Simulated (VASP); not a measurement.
# PbSe: training a machine-learned force field on the fly

PbSe, Fm-3m (no. 225), 32 atoms in the cell. PBE, on-the-fly training of a machine-learned force field; PAW potentials Pb, Se (PBE set).

Ensemble: NpT.

## Input

INCAR.step1:
```
ALGO = Normal
EDIFF = 1E-5
ENCUT = 280
GGA = PE
IBRION = 0
ISIF = 3
ISMEAR = 0
ISYM = 0
KPAR = 4
LANGEVIN_GAMMA = 10 10
LANGEVIN_GAMMA_L = 10
LASPH = T
LCHARG = F
LREAL = Auto
LWAVE = F
MDALGO = 3
ML_LMLFF = T
ML_MODE = train
NCORE = 2
NELM = 60
NSW = 4000
PMASS = 100
POTIM = 3.0
PREC = Normal
RANDOM_SEED = 388268 0 0
SIGMA = 0.05
TEBEG = 300
TEEND = 1300
```

INCAR.step2:
```
ALGO = Normal
EDIFF = 1E-5
ENCUT = 280
GGA = PE
ISMEAR = 0
ISYM = 0
KPAR = 4
LASPH = T
LCHARG = F
LREAL = Auto
LWAVE = F
ML_LMLFF = T
ML_MODE = refit
NCORE = 2
NELM = 60
PREC = Normal
SIGMA = 0.05
```

KPOINTS:
```
k-points
0
Monkhorst-Pack
  2 2 2
```

POSCAR:
```
PbSe
1.0
    0.0000000000      6.1213000000      6.1213000000
    6.1213000000      0.0000000000      6.1213000000
   12.2426000000     12.2426000000      0.0000000000
Pb Se
16 16
Direct
    0.0000000000      0.0000000000      0.0000000000
    0.0000000000      0.0000000000      0.2500000000
    0.0000000000      0.0000000000      0.5000000000
    0.0000000000      0.0000000000      0.7500000000
    0.0000000000      0.5000000000      0.0000000000
    0.0000000000      0.5000000000      0.2500000000
    0.0000000000      0.5000000000      0.5000000000
    0.0000000000      0.5000000000      0.7500000000
    0.5000000000      0.0000000000      0.0000000000
    0.5000000000      0.0000000000      0.2500000000
    0.5000000000      0.0000000000      0.5000000000
    0.5000000000      0.0000000000      0.7500000000
    0.5000000000      0.5000000000      0.0000000000
    0.5000000000      0.5000000000      0.2500000000
    0.5000000000      0.5000000000      0.5000000000
    0.5000000000      0.5000000000      0.7500000000
    0.2500000000      0.2500000000      0.1250000000
    0.2500000000      0.2500000000      0.3750000000
    0.2500000000      0.2500000000      0.6250000000
    0.2500000000      0.2500000000      0.8750000000
    0.2500000000      0.7500000000      0.1250000000
    0.2500000000      0.7500000000      0.3750000000
    0.2500000000      0.7500000000      0.6250000000
    0.2500000000      0.7500000000      0.8750000000
    0.7500000000      0.2500000000      0.1250000000
    0.7500000000      0.2500000000      0.3750000000
    0.7500000000      0.2500000000      0.6250000000
    0.7500000000      0.2500000000      0.8750000000
    0.7500000000      0.7500000000      0.1250000000
    0.7500000000      0.7500000000      0.3750000000
    0.7500000000      0.7500000000      0.6250000000
    0.7500000000      0.7500000000      0.8750000000
```

Commands (each step's output is kept before the next begins):
```
cat potpaw_PBE.64/Pb/POTCAR potpaw_PBE.64/Se/POTCAR > POTCAR
cp INCAR.step1 INCAR
mpirun -np 8 vasp_std > vasp.out
cp ML_ABN ../ML_AB1
cp ML_FFN ../ML_FFB
cp ML_ABN ML_AB
cp INCAR.step2 INCAR
mpirun -np 8 vasp_std > vasp.out
cp ML_FFN ../ML_FF
```

## Result

- Force error on the training data (eV/Å): 0.0200
- Energy error on the training data (eV/atom): 0.00044
- Steps with first-principles forces: 78
- Steps in all: 673

Stages of the training:

| From (K) | To (K) | Steps | With first-principles forces | Force error (eV/Å) |
|---|---|---|---|---|
| 300 | 1300 | 673 | 78 | 0.0211 |

Its time limit ended the stage from 300 to 1300 K at step 673 of 4000, near 468 K.

The force field was trained in 673 steps, 78 of them with a first-principles calculation.

VASP 6.6.1 took 4516 s on 8 cores (Intel Xeon Platinum 8259CL @ 2.50GHz (Skylake/Cascade Lake)), a shared host.
